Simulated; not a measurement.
## ThCr2Si2-type EuCo2As2

Level of theory: DFT, PBE+U (U_eff = 6 eV on Eu 4f), scalar-relativistic, collinear spin; plane waves to 420 eV with PAW datasets, 10×10×10 k-mesh, Gaussian smearing of 0.05 eV. The datasets are the program's generated set soft_2.

```
Eu Co As
1.0
    -1.98313    1.98313    5.68443
     1.98313   -1.98313    5.68443
     1.98313    1.98313   -5.68443
Eu Co As
1 2 2
Direct
  0.00000 0.00000 0.00000
  0.75000 0.25000 0.50000
  0.25000 0.75000 0.50000
  0.35680 0.35680 0.00000
  0.64320 0.64320 0.00000
```

The compound is reported in the structure type of the start.

Magnetic state: ferromagnetic, site spin moments Eu 6.94; Co 0.56 μB.

The cell is relaxed to zero pressure at this level.

The cell has space group I4/mmm (read at 0.01 Å). In it the stress is 0.00, 0.00, 0.02, 0.00, 0.00, 0.00 GPa and the largest force component 0.008 eV/Å. Each change below starts from this cell, without further relaxation. Stress is in GPa, positive in compression, in the order xx, yy, zz, yz, xz, xy; energies are counted from the cell above and are free energies with the smearing's entropy, which match forces and stress in a metal.

Question: What happens when atom 4 (As) is moved by 0.08 Å along z?

Answer: The energy changes by 29.9 meV per cell, and the force on it along the shift is -0.750 eV/Å (−F/u = 9.38 eV/Å²). Stress: -1.18, -1.18, -1.33, 0.00, 0.00, 0.00.
```tsv
atom	Fx (eV/Å)	Fy	Fz
Eu1	0.000	0.000	0.053
Co2	0.000	0.000	0.253
Co3	0.000	0.000	0.253
As4	0.000	0.000	-0.750
As5	0.000	0.000	0.190
```

Question: A single strain component, atoms carried along, gave the stress 0.69, 4.20, 1.94, 0.00, 0.00, 0.00. Which component, and about how large?

Answer: An engineering strain of -2 % in yy; the energy changes by 23.0 meV per cell.

With a Hubbard U or exact exchange the result depends on the state in which the open shell ends, and a lower one can't be excluded. Scalar-relativistic only: spin–orbit splittings of the heavy atoms' levels are missing. Site moments are of spin, integrated over atomic spheres.

Timing: 3 timed runs behind this (inputs of 5 atoms) took 35 to 72 s of wall time each, on 4 threads of Arm Neoverse V2. Launch command: `dft run input.yaml --threads 4 --pin off --max-ram 7168MiB --backend cpu --events-out ev --progress --plain --runs-dir out`. The hosts were shared, and the program was a development build.
